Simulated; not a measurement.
Does the screen's order of SiW₇ cells survive refinement?

Method: DFT PBE, scalar-relativistic, plane waves, PAW. Each cell gets a short relaxation within its symmetry: 420 eV, a coarse mesh through Γ, smearing of 0.2 eV, at most 16 steps to 0.08 eV/Å and 0.8 GPa. No spin polarisation. Energies are free energies per atom, good to about 0.1 eV/atom between metallic cells, end volumes are rough, and groups of ends are read at 0.1 Å.

The best distinct ends for SiW₇, in the order of the screen (coordination counts W atoms around Si (those within 1.25 times the shortest such distance or 1.15 times the sum of covalent radii; a plus sign parts nearer from farther groups)):

| cell | form | sites | coordination | k mesh | V (Å³/atom) | ΔF (meV/atom) |
| --- | --- | --- | --- | --- | --- | --- |
| 1 | Pm-3 | Si 1a; W 6f, 1b | Si 12 | 3×3×3 | 15.8 | 0 |
| 2 | P4/mmm | Si 1a; W 2g, 2h, 2h, 1b | Si 8+2 | 5×5×2 | 15.7 | 21 |
| 3 | Im-3m | Si 2a; W 6b, 8c | Si 8+6 | 4×4×4 | 15.8 | 101 |

Each was then relaxed again at the same cutoff on a converged mesh (about 0.25 Å⁻¹ or finer for metals, 0.3 Å⁻¹ for insulators) with narrower smearing and tight tolerances.

Q: Does the order hold, and how far do the energies move?

A: The order becomes 2 < 1 < 3; relative to cell 1, the largest shift is 40 meV/atom, for cell 3.

```csv
cell,k mesh,smearing (eV),V (Å³/atom),ΔE (meV/atom),shift from the screen (meV/atom),gap on mesh (eV)
1,6×6×6,0.10,15.9,0,0,0.00
2,10×10×4,0.10,15.7,-13,-34,0.00
3,8×8×8,0.10,15.7,61,-40,0.00
```

Energies count from cell 1; meshes are those of each computed cell. The screen's values are free energies at wide smearing, which favour metallic cells; the refined ones are extrapolated to zero smearing.

Even the lowest cell shown lies +0.05 eV/atom against the elements' standard structures at this level. For metals, differences of a few meV/atom aren't resolved. Spin–orbit coupling, which can matter for W, is left out. Some types were kept out of the candidates beforehand, so the set may lack a known form.

Run times: 6 of the runs behind this (PBE cell relaxation; inputs of 8 atoms) took 9 s to 1.9 min of wall time each (median 23 s), on one thread of Intel Xeon 6975P-C (Granite Rapids). Launch command: `dft run input.yaml --threads 1 --pin off --max-ram 2560MiB --backend cpu --events-out ev --progress --plain --runs-dir out`. The hosts were shared, and the program was a development build.
